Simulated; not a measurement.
Level of theory: DFT PBE, scalar-relativistic, plane waves, PAW. Several structures of BeS2 were relaxed, and the powder pattern of one of them was computed from 10° to 70° in 2θ (λ = 1.5406 Å; lines under 1 % are left out).

Cu Kα1 powder pattern (kinematic, no thermal factors).
2θ (°) (relative intensity): 19.92 (34), 25.11 (19), 30.16 (46), 34.24 (100), 36.41 (4), 38.21 (3), 39.64 (25), 40.48 (11), 47.02 (2), 49.67 (14), 50.74 (11), 51.30 (16), 56.23 (20), 56.88 (5), 56.89 (5), 59.12 (19), 60.89 (2), 62.52 (3), 62.72 (7), 63.75 (2), 65.73 (3), 66.51 (2), 67.89 (5), 68.66 (2), 68.77 (4), 69.64 (3)

Problem. Which structure gives it?
A. Space group Ibam (No. 72), orthorhombic, a = 3.862 Å, b = 8.906 Å, c = 5.921 Å. Around Be lie 4 S at 2.15 Å; S is surrounded by 2 Be at 2.15 Å and 1 S at 2.16 Å.
B. Space group Pa-3 (No. 205), cubic, a = 5.544 Å. Be has 6 S at 2.33 Å; S is surrounded by 1 S at 2.08 Å and 3 Be at 2.33 Å.
C. Space group I4/mmm (No. 139), tetragonal, a = 4.424 Å, c = 4.991 Å. Around Be lie 4 S at 2.21 Å; S is surrounded by 2 Be at 2.21 Å and 2 S at 2.50 Å.
D. Space group Pn-3m (No. 224), cubic, a = 4.685 Å. Be is surrounded by 4 S at 2.03 Å; S has 2 Be at 2.03 Å.

Solution. A. Its strongest line, at 2θ = 34.24°, has d = λ/(2 sin θ) = 2.617 Å and is the (1 2 1) reflection of the conventional Ibam cell with a = 3.862 Å, b = 8.906 Å, c = 5.921 Å. The others have their strongest lines at 36.2° (B); 28.5° (C); 33.1° (D).

The cells needn't be stable.
